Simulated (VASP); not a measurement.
Write the native input for VASP 6.6.1 that does the following.

```
Task                   : single point
Functional             : PBEsol
Potentials or basis    : VASP PAW PBE potentials, release 64 (Pd, Te)
Cutoff                 : 520 eV
k mesh                 : 5 × 5 × 5
Occupations            : gaussian, width 0.05 eV
Spin                   : collinear spin, ferromagnetic start
Starting moments       : [0.5, 0.0, 0.0] μB
Hubbard terms          : Pd d U = 2 eV
Further INCAR settings : ALGO = Normal; EDIFF = 1e-06
```

The structure of Te2Pd lies in POSCAR:

```
Te2Pd
1.0
    0.0000000000      3.3374898800      3.3374898800
    3.3374898800      0.0000000000      3.3374898800
    3.3374898800      3.3374898800      0.0000000000
Pd Te
1 2
Direct
    0.0000000000      0.0000000000      0.0000000000
    0.2500000000      0.2500000000      0.2500000000
    0.7500000000      0.7500000000      0.7500000000
```

Measurements of this composition are mostly on another form, of space group No. 164.

The input as run:

INCAR

```
SYSTEM = Te2Pd
PREC = Accurate ; ENCUT = 520
EDIFF = 1E-6 ; ISMEAR = 0
SIGMA = 0.05 ; LREAL = .False.
LASPH = .True. ; NELM = 100
ALGO = Normal ; ISIF = 2
LWAVE = .False. ; LCHARG = .True.
ISPIN = 2 ; MAGMOM = 0.5 0 0
LORBIT = 11 ; LMAXMIX = 4
LDAU = .True. ; LDAUTYPE = 2
LDAUL = 2 -1 ; LDAUU = 2 0
LDAUJ = 0 0 ; LDAUPRINT = 1
GGA = PS ; LELF = .True.
LVHAR = .True.
```

KPOINTS

```
regular mesh
0
Gamma
  5 5 5
  0 0 0
```

Potentials or basis: VASP PAW PBE potentials, release 64 (Pd, Te).

Command:

```console
$ cat potpaw_PBE.64/Pd/POTCAR potpaw_PBE.64/Te/POTCAR > POTCAR
$ mpirun -np 1 vasp_std > vasp.out
```

Results of the run:

```yaml
Pressure: -1.5 GPa
Band_gap_on_the_k_mesh: none (metal or under the smearing width)
Net_moment: 0.00 μB per cell
Valence_electrons_inside_the_program's_atomic_spheres: Pd 9.56; Te 3.26
```

Caveat: the PAW data sets were made with another functional, which shifts forces and pressure a little; the U is typed as a test and isn't derived for this compound.

It took 22 s on 1 thread of Intel(R) Xeon(R) Platinum 8559C (Emerald Rapids), with other jobs on the host, peak memory 0.23 GiB.
